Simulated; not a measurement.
# Li started in the widest void in cubic perovskite SrTiO3, 41 atoms, charge +1

All numbers come from an electronic-structure code (PAW, plane waves, no spin–orbit coupling) at the single k point (¼, ¼, ¼) without its symmetry partners. The atoms were relaxed with PBEsol in a fixed cell; other functionals are single points on those atoms unless said otherwise. The valence top and gap of the host come from its small cell on a dense mesh, with the band extrema sought between the mesh points, lined up by the mean potential, PBEsol gap 1.85 eV, HSE06 gap 3.37 eV. The charge correction uses an assumed dielectric constant of 300.

Cell: a = 7.783 Å, b = 7.783 Å, c = 7.783 Å, α = 90.00°, β = 90.00°, γ = 90.00°.

Nearest atoms after relaxation, from the placed atom (for vacancies from the middle of the vacant sites): O at 1.88 Å, O at 1.89 Å, O at 1.89 Å, O at 1.90 Å, Sr at 2.27 Å, Sr at 2.29 Å, Ti at 2.69 Å, Ti at 2.75 Å.

Chemical potentials μ are those of reference phases of the elements at zero temperature by the same functional (the usual solids, diamond for C, grey Sn, and the molecules H2, N2, O2, F2, Cl2, Br2 and S8).

```tsv
functional	E(defect) − E(host) − Σ nμ + q·E_VBM (eV)	monopole (eV)	alignment (eV)	formation energy at E_F = VBM (eV)	moment (μB)	wall time, shared host
PBEsol	-1.42	0.01	-0.07	-1.48	0 (no spin)	65 s on 8 threads of Neoverse-V1 (relaxation)
HSE06	-2.27	0.01	-0.07	-2.33	0 (no spin)	94 s on 8 threads of Neoverse-V1
```

(1) How does the monopole term follow by hand for this cubic cell?

HSE06 one-electron levels near the gap (the ten most localised at most), from the host's valence top, not corrected for the charge's images:

```
level (eV)  spin  filling  atoms sharing it  element of the atom with most weight
     -0.19  both     2.00              18.8                                spread
     -0.18  both     2.00              17.7                                spread
     -0.17  both     2.00              22.1                                spread
```

All elements are taken at their own reference at once; growth conditions shift these energies, within the limits that competing phases set.

The ideal cubic host may itself distort, and that gain is in these energies.

One k point and a cell of this size can leave errors of several tenths of an eV in such numbers.

Answers

(1) q²·α·e²/(4πε₀)/(2εL) with the Madelung constant α = 2.837 and e²/4πε₀ = 14.40 eV·Å: 1 × 2.837 × 14.40 / (2 × 300 × 7.783) = 0.01 eV.
